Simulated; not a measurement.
## Ti5Ge3 — Ti-49 nuclear quadrupole resonance

Cell: a structure deposited in the COD whose atoms were relaxed with PBE, the cell held.

```cif
data_Ti5Ge3
_symmetry_space_group_name_H-M 'P6_3/mcm'
_symmetry_Int_Tables_number 193
_cell_length_a 7.5370
_cell_length_b 7.5370
_cell_length_c 5.2230
_cell_angle_alpha 90.000
_cell_angle_beta 90.000
_cell_angle_gamma 120.000
loop_
_atom_site_label
_atom_site_type_symbol
_atom_site_symmetry_multiplicity
_atom_site_Wyckoff_symbol
_atom_site_fract_x
_atom_site_fract_y
_atom_site_fract_z
Ti1 Ti 4 d 0.3333 0.6667 0.0000
Ti5 Ti 6 g 0.2498 0.0000 0.2500
Ge Ge 6 g 0.6102 0.0000 0.2500
```

One atom of each set is listed.

Computed with an electronic-structure code: DFT, PBE, plane waves and PAW, with spin–orbit coupling, 420 eV cutoff, Γ-centred 6×6×7 k-points, Fermi–Dirac smearing 0.05 eV.

Ti-49: I = 7/2, Q = 247.0 mb (year-2017 value). Static lattice, zero field.

Sites with a gradient: Ti1 (4 atoms; 8 Ti at 2.61–3.16 Å, 6 Ge at 2.67 Å); Ti5 (6 atoms; 5 Ge at 2.58–2.82 Å, 10 Ti at 3.16–3.26 Å).

Problem. The simulated spectrum has lines at 0.737, 1.47, 1.70, 2.21, 3.29, 4.96 MHz. Sort them into the sets that belong together, and say which site each set most likely comes from.

Solution. For I = 7/2 and η = 0 the lines are |C_Q|/14 times 1, 2 and 3; η shifts the lowest up most. Ti1: 0.737, 1.47, 2.21 MHz (|C_Q| = 10.3 MHz, η = 0.00). Ti5: 1.70, 3.29, 4.96 MHz (|C_Q| = 23.2 MHz, η = 0.09).

The sites follow from the calculation. An axis of threefold or higher order runs through Ti1, so V_zz lies along it and η is zero.

With no gap above 0.1 eV, as in a metal, the gradients converge slowly in k; expect changes of a tenth or more on a denser mesh.

The run took 2.5 min of wall time (9.7 min of CPU time) and 5.2 GiB at its peak, on 4 threads of Intel Xeon Platinum 8375C CPU @ 2.90GHz (Ice Lake) (x86_64; 16 cores open to the job, memory cap 8.0 GiB, no GPU), a shared host with a load of 0.5 a core.
